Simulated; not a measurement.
## LuSc: competing structures

All numbers below come from an electronic-structure code, DFT PBE, scalar-relativistic, plane waves, PAW. Settings: cutoff 420 eV, Γ-centred meshes spaced at most about 0.3 Å⁻¹, and about 0.25 Å⁻¹ or finer for metals (2π included), Gaussian smearing. No spin polarisation.

Energies over the elements count from the elements' standard structures at the same level, with no fitted energy shifts.

All energies are static (0 K, no zero-point motion). Only the structures computed here compete, so a lower one can exist. The k mesh leaves some 4 meV/atom of noise in the energy of each metallic cell.

Invented guesses were relaxed alike, and ends that match in structure were merged. ΔE counts from the first row. Coordination counts all near atoms (those within 1.25 times the shortest distance at each site; a plus sign parts nearer from farther groups).

```csv
#,reached from,type and space group,atoms,Å³/atom,coordination,ΔE (meV/atom),gap on mesh (eV)
1,CaZn type (Pmma),"AuCd (B19), Pmma (No. 51)",4,26.8,"Lu 12, Sc 12",0,0.00
2,random cell,P-6m2 (No. 187),2,26.9,"Lu 12, Sc 12",5,0.00
3,random cell,"CuAu (L1_0), P4/mmm (No. 123)",2,26.8,"Lu 12, Sc 12",45,0.00
4,PdAu type (R-3m),"CuPt (L1_1), R-3m (No. 166)",2,26.7,"Lu 12, Sc 12",47,0.00
5,random cell,"tetragonally distorted caesium chloride, P4/mmm (No. 123)",2,27.0,"Lu 8+6, Sc 8+6",107,0.00
6,LiCd type (Fd-3m),"NaTl (B32), Fd-3m (No. 227)",4,27.2,"Lu 8+6, Sc 8+6",123,0.00
```

The first two are tied within the noise. The first: Space group Pmma (No. 51), orthorhombic, a = 5.309 Å, b = 3.422 Å, c = 5.906 Å. Around Lu lie 8 Sc at 3.30–3.45 Å and 4 Lu at 3.34–3.42 Å; Sc has 4 Sc at 3.29–3.42 Å and 8 Lu at 3.30–3.45 Å. Its energy over the elements is +0.01 eV/atom. The formation energy is too near zero to say whether this cell lies below the elements. An observed structure of this formula, if there is one, may be missing.

```cif
data_structure
_symmetry_space_group_name_H-M 'Pmma'
_symmetry_Int_Tables_number 51
_cell_length_a 5.3094
_cell_length_b 3.4224
_cell_length_c 5.9061
_cell_angle_alpha 90.000
_cell_angle_beta 90.000
_cell_angle_gamma 90.000
_cell_volume 107.32
loop_
_atom_site_label
_atom_site_type_symbol
_atom_site_symmetry_multiplicity
_atom_site_Wyckoff_symbol
_atom_site_fract_x
_atom_site_fract_y
_atom_site_fract_z
_atom_site_occupancy
Lu1 Lu 2 e 0.75000 0.00000 0.32873 1
Sc1 Sc 2 f 0.25000 0.50000 0.16432 1
```

The second: Space group P-6m2 (No. 187), hexagonal, a = 3.419 Å, c = 5.304 Å. Lu has 6 Sc at 3.31 Å and 6 Lu at 3.42 Å; Sc has 6 Lu at 3.31 Å and 6 Sc at 3.42 Å. Counting all near atoms, the first and the second both have Lu 12, Sc 12. Cells relaxed within their symmetry can be saddle points.

```
CELL_PARAMETERS angstrom
3.41927 0.00000 0.00000
-1.70964 2.96118 0.00000
0.00000 0.00000 5.30401
ATOMIC_POSITIONS crystal
Lu 0.66667 0.33333 0.00000
Sc 0.00000 0.00000 0.50000
```
